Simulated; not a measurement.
# Energy ranking of TaH structures

These are results of DFT PBE, scalar-relativistic, plane waves, PAW, not measurements. All cells share a 420 eV cutoff and Γ-centred k meshes spaced at most about 0.3 Å⁻¹ (about 0.25 or finer for metals, 2π included). No spin polarisation.

Formation energies are uncorrected and refer to the elements' standard structures at the same level (H₂ as a molecule).

All energies are static (0 K, no zero-point motion). Only the structures computed here compete, so a lower one can exist. These runs have no spin–orbit coupling, which can matter for Ta. With hydrogen, zero-point motion can shift formation energies by some tens of meV/atom.

Invented guesses were relaxed alike, and ends that match in structure were merged. ΔE counts from the first row. Coordination counts H atoms around Ta (those within 1.25 times the shortest such distance or 1.15 times the sum of covalent radii, 1.27 where that leaves under three; a plus sign parts nearer from farther groups). The ends were matched against large subsets of the Crystallography Open Database and the Materials Project, so a missing match doesn't prove that a structure is unreported.

| # | reached from | type and space group | atoms | Å³/atom | coordination | ΔE (meV/atom) | gap on mesh (eV) | in databases |
| --- | --- | --- | --- | --- | --- | --- | --- | --- |
| 1 | a relaxed cell, shaken at random and relaxed again | Cccm (No. 66) | 4 | 10.3 | Ta 4 | 0 | 0.00 | no match |
| 2 | litharge type (P4/nmm) | litharge, P4/nmm (No. 129) | 4 | 10.4 | Ta 4 | 14 | 0.00 | no match |
| 3 | HoNi type (Pnma) | Pnma (No. 62) | 8 | 10.3 | Ta 4 | 28 | 0.00 | no match |
| 4 | NaI type (Fm-3m) | rock salt, Fm-3m (No. 225) | 2 | 10.1 | Ta 6 | 118 | 0.00 | no match |
| 5 | random cell | zinc blende, F-43m (No. 216) | 2 | 10.8 | Ta 4 | 131 | 0.00 | no match |
| 6 | random cell | P4/mbm (No. 127) | 8 | 11.3 | Ta 2+4 | 644 | 0.00 | no match |
| 7 | caesium chloride type (Pm-3m) | caesium chloride, Pm-3m (No. 221) | 2 | 10.7 | Ta 8 | 787 | 0.00 | no match |
| 8 | random cell | P6/mmm (No. 191) | 2 | 13.1 | Ta 2 | 873 | 0.00 | no match |

The lowest: Space group Cccm (No. 66), orthorhombic, a = 3.508 Å, b = 4.835 Å, c = 4.881 Å. Around Ta lie 4 H at 1.93 Å and 8 Ta at 2.99–3.01 Å; H has 4 Ta at 1.93 Å. Its energy over the elements is −0.17 eV/atom. It lies below the elements, which doesn't yet make it stable against other compounds or structures. An observed structure of this formula, if there is one, may be missing.

```cif
data_structure
_symmetry_space_group_name_H-M 'P 1'
_symmetry_Int_Tables_number 1
_cell_length_a 2.9867
_cell_length_b 2.9867
_cell_length_c 4.8809
_cell_angle_alpha 90.000
_cell_angle_beta 90.000
_cell_angle_gamma 108.076
_cell_volume 41.39
loop_
_atom_site_label
_atom_site_type_symbol
_atom_site_fract_x
_atom_site_fract_y
_atom_site_fract_z
_atom_site_occupancy
Ta1 Ta 0.50000 0.00000 0.50000 1
Ta2 Ta 0.00000 0.50000 0.00000 1
H1 H 0.00000 0.00000 0.25000 1
H2 H 0.00000 0.00000 0.75000 1
```

The second: Space group P4/nmm (No. 129), tetragonal, a = 3.388 Å, c = 3.619 Å. Around Ta lie 4 H at 1.95 Å and 8 Ta at 2.94–3.07 Å; around H lie 4 Ta at 1.95 Å and 4 H at 2.40 Å. Counting H atoms around Ta, the first and the second both have Ta 4. Cells relaxed within their symmetry can be saddle points.

```yaml
crystal:
  lattice:
    - [3.38786, 0.00000, 0.00000]
    - [0.00000, 3.38786, 0.00000]
    - [0.00000, 0.00000, 3.61866]
  atoms:
    - { symbol: Ta, position: [0.00000, 0.50000, 0.26440] }
    - { symbol: Ta, position: [0.50000, 0.00000, 0.73560] }
    - { symbol: H, position: [0.00000, 0.00000, 0.00000] }
    - { symbol: H, position: [0.50000, 0.50000, 0.00000] }
```

Some structure types and database cells were kept out of the candidates from the start, so a known form may be missing.
